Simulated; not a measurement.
# Is this Zn3Cd2Se5 stable against decomposition?

Level of theory: DFT PBE, scalar-relativistic, plane waves, PAW. Settings: cutoff 420 eV, Γ-centred meshes spaced at most about 0.3 Å⁻¹ (2π included), Gaussian smearing. No spin polarisation.

The zero of energy is the elements' standard structures at the same level; no fitted shifts are applied.

These are static total energies at zero pressure. The reference form of Se is held partly by dispersion forces, which this level lacks.

The competitors are the elements and 9 reference phases of this chemical system (from databases or known types, among them CdSe, CdSe2, Zn3Cd, Zn3CdSe4, Zn4CdSe5, ZnCd3Se4, ZnCdSe2, ZnSe), relaxed at the same level; other known phases may be missing.

The candidate was reached from: Zn and Cd ordered on zinc blende sites.

```yaml
crystal:
  lattice:
    - [-2.08400, 2.08400, 14.90514]
    - [2.08400, -2.08400, 14.90514]
    - [2.08400, 2.08400, -14.90514]
  atoms:
    - { symbol: Zn, position: [0.20347, 0.20347, 0.00000] }
    - { symbol: Zn, position: [0.79653, 0.79653, 0.00000] }
    - { symbol: Zn, position: [0.00000, 0.00000, 0.00000] }
    - { symbol: Cd, position: [0.60177, 0.60177, 0.00000] }
    - { symbol: Cd, position: [0.39823, 0.39823, 0.00000] }
    - { symbol: Se, position: [0.25000, 0.75000, 0.50000] }
    - { symbol: Se, position: [0.84269, 0.34269, 0.50000] }
    - { symbol: Se, position: [0.45379, 0.95379, 0.50000] }
    - { symbol: Se, position: [0.04621, 0.54621, 0.50000] }
    - { symbol: Se, position: [0.65731, 0.15731, 0.50000] }
```

Problem. Into what would it decompose?

Solution. Its formation energy is -0.669 eV/atom. The lowest competing mixture at this composition is this:

```tsv
phase	space group	source	share of atoms	ΔE_f (eV/atom)
CdSe	F-43m (No. 216)	Materials Project	0.4000	-0.633
ZnSe	F-43m (No. 216)	Materials Project	0.6000	-0.713
```

The mixture lies at -0.681 eV/atom, and the candidate lies 12 meV/atom above it (13 meV/atom from unrounded values). The candidate matches no cell in the subsets of the Crystallography Open Database and the Materials Project at hand. That margin is within the range where metastable phases are often made. Whether it is a true minimum wasn't tested by phonons.
